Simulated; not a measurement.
The calculation used DFT PBE, scalar-relativistic, plane waves, PAW. Settings: cutoff 420 eV, Γ-centred meshes spaced at most about 0.3 Å⁻¹, and about 0.25 Å⁻¹ or finer for metals (2π included), Gaussian smearing. No spin polarisation.

Each guess is relaxed in cell and atoms at zero pressure, on a coarse mesh first where it starts far from rest and then on a converged one. The steps can't lower the symmetry of the start, but it can rise. Energies are static (0 K, no zero-point motion).

Two unrelaxed guesses for Sb3As:

A.

```cif
data_structure
_symmetry_space_group_name_H-M 'P4/mmm'
_symmetry_Int_Tables_number 123
_cell_length_a 5.3319
_cell_length_b 5.3319
_cell_length_c 4.1716
_cell_angle_alpha 90.000
_cell_angle_beta 90.000
_cell_angle_gamma 90.000
_cell_volume 118.59
loop_
_atom_site_label
_atom_site_type_symbol
_atom_site_symmetry_multiplicity
_atom_site_Wyckoff_symbol
_atom_site_fract_x
_atom_site_fract_y
_atom_site_fract_z
_atom_site_occupancy
Sb1 Sb 1 b 0.00000 0.00000 0.50000 1
Sb2 Sb 2 f 0.00000 0.50000 0.00000 1
As1 As 1 d 0.50000 0.50000 0.50000 1
```

B.

```cif
data_structure
_symmetry_space_group_name_H-M 'P-6m2'
_symmetry_Int_Tables_number 187
_cell_length_a 3.5645
_cell_length_b 3.5645
_cell_length_c 11.2444
_cell_angle_alpha 90.000
_cell_angle_beta 90.000
_cell_angle_gamma 120.000
_cell_volume 123.73
loop_
_atom_site_label
_atom_site_type_symbol
_atom_site_symmetry_multiplicity
_atom_site_Wyckoff_symbol
_atom_site_fract_x
_atom_site_fract_y
_atom_site_fract_z
_atom_site_occupancy
Sb1 Sb 1 b 0.00000 0.00000 0.50000 1
Sb2 Sb 2 i 0.66667 0.33333 0.24938 1
As1 As 1 a 0.00000 0.00000 0.00000 1
```

Question: Which guess leads to the lower structure, and by how much?

Answer: B ends lower, by 119 meV/atom. A: P4/mmm at 29.6 Å³/atom → P4/mmm at 25.3 Å³/atom; B: P-6m2 at 30.9 Å³/atom → P-6m2 at 27.7 Å³/atom. Counting Sb atoms around As (those within 1.25 times the shortest such distance or 1.15 times the sum of covalent radii; a plus sign parts nearer from farther groups; the shortest distance is added where it is long for a bond), the end of A has As 8+4 from 3.2 Å and the end of B has As 6. End of A. Conventional cell: a = 5.199 Å, c = 3.739 Å. Sb on a site of symmetry 4/mmm has 8 Sb at 3.20 Å, 4 As at 3.68 Å and 2 Sb at 3.74 Å; Sb on a site of symmetry mmm has 4 As at 3.20 Å, 4 Sb at 3.20 Å and 6 Sb at 3.68–3.74 Å; around As lie 8 Sb at 3.20 Å, 4 Sb at 3.68 Å and 2 As at 3.74 Å. End of B. Conventional cell: a = 4.027 Å, c = 7.881 Å. Sb on a site of symmetry 3m is surrounded by 3 As at 2.98 Å and 3 Sb at 3.12 Å; around Sb on a site of symmetry -6m2 lie 6 Sb at 3.12 Å, 2 As at 3.94 Å and 6 Sb at 4.03 Å; around As lie 6 Sb at 2.98 Å and 2 Sb at 3.94 Å.

Ends held by symmetry can be saddle points. Even the lowest of the cells shown lies +0.19 eV/atom against the elements. These runs have no spin–orbit coupling, which can matter for Sb. Some structure types and database cells were kept out of the candidates from the start, so a known form may be missing.
